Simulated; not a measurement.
A free-standing 2H monolayer of CdF₂ was relaxed with 5 functionals, cell and atoms free, the symmetry of the start kept (meshes: PBE 12×12×1, r2SCAN 12×12×1, PBEsol 12×12×1, LDA 12×12×1, HSE06 6×6×1). No spin polarisation. The prototype was imposed, so other structures may be more stable.

The r2SCAN result:
```
Cd F
1.0
     3.28409    0.00000    0.00000
    -1.64205    2.84411    0.00000
     0.00000    0.00000   28.58683
Cd F
1 2
Direct
  0.33333 0.66667 0.31483
  0.66667 0.33333 0.35802
  0.66667 0.33333 0.27164
```
The sheet repeats along a and b alone.

In-plane lattice: a = 3.284 Å, b = 3.284 Å, γ = 120.0°; thickness between the outer nuclei 2.47 Å. Cd is surrounded by 6 F at 2.26 Å; F is surrounded by 3 Cd at 2.26 Å.

**Question.** How does the cell change with PBE?

**Answer.** a = 3.341 Å; the area differs by +3.5 % from r2SCAN's. Around Cd lie 6 F at 2.30 Å; around F lie 3 Cd at 2.30 Å.

**Question.** How does the cell change with LDA?

**Answer.** a = 3.219 Å; the area differs by -3.9 % from r2SCAN's. Cd is surrounded by 6 F at 2.23 Å; F is surrounded by 3 Cd at 2.23 Å.

**Question.** Held at the r2SCAN cell, what mean stress do LDA and PBE find, and does its sign point to their own minimum?

**Answer.** Yes. LDA -2.30 N/m, and its relaxed area is -3.9 % from r2SCAN's; PBE +2.06 N/m, and its relaxed area is +3.5 % from r2SCAN's. Compression counts positive, so a positive stress asks for a larger cell.

Cost: 7 timed runs behind this (inputs of 3 atoms) took 5.2 to 93 s of wall time each (median 27 s), on 2 threads of AMD EPYC 7R13 (Zen 3), plus one NVIDIA H100 GPU for 5 of the runs. Among them: LDA single point, 5.2 s on 2 threads; HSE06 relaxation, 93 s on one NVIDIA H100 GPU, with 2 threads. This isn't a like-for-like benchmark. The hosts were shared with other jobs. The program was a development build.
